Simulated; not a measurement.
**Which starts lead to the lowest TiAl3 cell?**

Computed with DFT PBE, scalar-relativistic, plane waves, PAW. Each cell gets a short relaxation within its symmetry: 420 eV, a coarse mesh through Γ, smearing of 0.2 eV, at most 16 steps to 0.08 eV/Å and 0.8 GPa. No spin polarisation. Energies are free energies per atom, good to about 0.1 eV/atom between metallic cells, end volumes are rough, and groups of ends are read at 0.1 Å.

The candidates are structure types from databases with the species swapped, cells proposed by chemical analogy and random cells on Wyckoff sites, with guessed sizes.

```csv
#,made from,sites,V start (Å³/atom)
1,random sites (P6mm),Ti 1a; Al 3c,16.2
2,random sites (F-43m),"Ti 4c, 4a; Al 24f",15.7
3,random sites (P4/nmm),"Ti 2c; Al 4d, 2a",18.8
4,random sites (Pm-3n),Ti 2a; Al 6d,18.1
5,proposed by analogy (P6_3/mmc),"Ti 2c, 2a; Al 6g, 6h",15.9
6,random sites (Im-3m),Ti 2a; Al 6b,17.5
7,random sites (Pm-3m),"Ti 1b, 1a; Al 6e",17.8
8,Fe3Re cell (P6_3/mmc),Ti 2d; Al 6h,13.7
9,proposed by analogy (I4/mmm),"Ti 2a; Al 4d, 2b",15.9
10,Fe3Pt cell (P4/mmm),"Ti 1d; Al 2f, 1b",16.1
11,random sites (Fm-3m),"Ti 4a, 4b; Al 24e",17.1
12,random sites (I4/mmm),"Ti 2a; Al 4c, 2b",17.9
13,MnFe3 cell (P-6m2),"Ti 1e; Al 1f, 2h",13.5
14,random sites (P4mm),"Ti 1b; Al 2c, 1a",16.0
15,Na3Bi cell (P6_3/mmc),"Ti 2c; Al 2b, 4f",20.4
16,ZrCd3 cell (P4/mmm),"Ti 1a; Al 2e, 1c",14.4
17,random sites (P-6m2),Ti 1b; Al 3j,18.8
18,TaF3 cell (Pm-3m),Ti 1a; Al 3d,17.6
19,La3Mg cell (Pmm2),"Ti 1b; Al 1a, 1c, 1d",18.6
20,proposed by analogy (P6_3/mmc),Ti 2c; Al 6h,15.9
21,proposed by analogy (Fm-3m),"Ti 4a; Al 4b, 8c",15.6
22,random sites (Pm-3m),Ti 1b; Al 3c,18.5
23,MoPd3 cell (R-3m),"Ti 3a; Al 6c, 3b",14.7
24,SiNi3 cell (Pm-3m),Ti 1a; Al 3c,15.0
25,Cu3P cell (P-3m1),"Ti 2d; Al 2d, 2d, 2c",13.0
26,random sites (Pmmm),"Ti 1b; Al 2k, 1h",16.2
27,random sites (Cmmm),"Ti 2c; Al 4j, 2a",17.6
28,Li3Cu cell (I4/mmm),"Ti 2a; Al 4d, 2b",19.3
29,TbZr3 cell (P-6m2),"Ti 1a; Al 1b, 2i",20.1
30,random sites (P6/mmm),"Ti 2e; Al 1b, 4h, 1a",17.7
31,proposed by analogy (I4/mmm),"Ti 4e; Al 4c, 4d, 4e",15.9
32,proposed by analogy (Pm-3m),Ti 1a; Al 3c,15.6
```

Question: Which candidates end lowest after the short relaxation, and how do the others rank?

Answer: The lowest end has space group I4/mmm (No. 139) and 15.8 Å³/atom; only candidate 31 reaches it. The lowest start before relaxing, candidate 9, ends close behind. 4 other ends lie within 0.1 eV/atom of it, so the top isn't resolved yet.

```
 #  E start (eV/atom)  E end (eV/atom)  end group  V end (Å³/atom)       finished  same end as
31               0.04             0.00     I4/mmm             15.8            yes            -
28               0.37             0.00     I4/mmm             16.0            yes            -
 9               0.00             0.00     I4/mmm             15.9            yes           28
14               1.82             0.02      Pm-3m             15.7            yes            -
24               0.04             0.03      Pm-3m             15.8            yes           14
10               0.05             0.03      Pm-3m             15.8            yes           14
32               0.03             0.03      Pm-3m             15.8            yes           14
16               0.07             0.03      Pm-3m             15.8            yes           14
 5               0.05             0.05   P6_3/mmc             15.8            yes            -
20               0.07             0.06   P6_3/mmc             15.9            yes            -
 8               0.23             0.08   P6_3/mmc             15.9            yes           20
19               0.29             0.15       Pmm2             16.3            yes            -
 1               1.91             0.17     P6/mmm             16.7            yes            -
23               0.38             0.26       R-3m             16.8            yes            -
 4               0.31             0.28      Pm-3n             16.9            yes            -
29               0.47             0.28      P-6m2             16.6            yes            -
13               0.51             0.28      P-6m2             16.5            yes           29
25               1.00             0.40      P-3m1             17.7            yes            -
15               0.53             0.42   P6_3/mmc             17.9            yes            -
21               0.43             0.43      Fm-3m             16.5            yes            -
27               3.14             0.51       Cmmm             19.9            yes            -
 3               2.29             0.57     P4/mmm             18.4            yes            -
30               2.14             0.75     P6/mmm             22.6            yes            -
 2               1.67             0.78      F-43m             21.2            yes            -
26               3.05             0.84       Pmmm             22.7  stopped early            -
12               1.55             0.92      Im-3m             19.9            yes            -
 6               1.01             0.93      Im-3m             20.1            yes           12
17               4.12             1.30      P-6m2             28.2            yes            -
18               3.16             1.53      Pm-3m             34.1            yes            -
22               2.90             1.53      Pm-3m             34.1            yes           18
11               3.63             1.54      Pm-3m             34.3            yes           18
 7               7.38             2.13      Pm-3m             50.8            yes            -
```

Energies count from the lowest end; groups are read at 0.1 Å. Cells stopped early, at the step cap or the time limit, are upper bounds. Ends are matched loosely, so a merged end can be a slightly distorted copy, and ends listed apart can be strained forms of one structure.

The runs shown took about 10 CPU minutes on Arm Neoverse V2, a shared host. Some candidate types were left out of the draw beforehand, so a known form may be missing.
